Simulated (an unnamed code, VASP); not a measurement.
**One calculation of Fe, two programs**

```
CELL_PARAMETERS angstrom
3.68390 0.00000 0.00000
-1.84195 3.19035 0.00000
0.00000 0.00000 4.15376
ATOMIC_POSITIONS crystal
Fe 0.00000 0.00000 0.25000
Fe 0.00000 0.00000 0.75000
Fe 0.33333 0.66667 0.75000
Fe 0.66667 0.33333 0.25000
```

Alike in both runs: functional PBEsol; k mesh 6 × 6 × 4; occupations gaussian, width 0.1 eV; no spin polarisation.

The unnamed code relaxed the structure, and its values are those at the end. VASP's run is a single point on that final structure, the one shown.

```csv
,VASP,unnamed code
version,VASP 6.6.1,unnamed code
potentials or method,"VASP PAW PBE potentials, release 64 (Fe)","scalar-relativistic, plane waves, PAW"
plane-wave cutoff (eV),520,420
valence electrons in the cell,32,64
```

```csv
,VASP,unnamed code,unnamed code less VASP
gap on the k mesh at the Fermi level (eV),none,none,-
pressure (GPa),-0.9,0.3,+1.19
```

A gap of «none» marks a metal or a gap that the smearing closes. With one functional, cell and mesh, what is left measures potentials, basis and numerics. The two sets of potentials don't hold the same shells in valence.

Caveats: the k mesh is coarse (spacing up to 0.38 Å⁻¹), so the values aren't converged; the PAW data sets were made with another functional, which shifts forces and pressure a little (VASP); the run has no spin polarisation. Spin polarisation is off, so any magnetic state and its effect on volume and gap are missing.
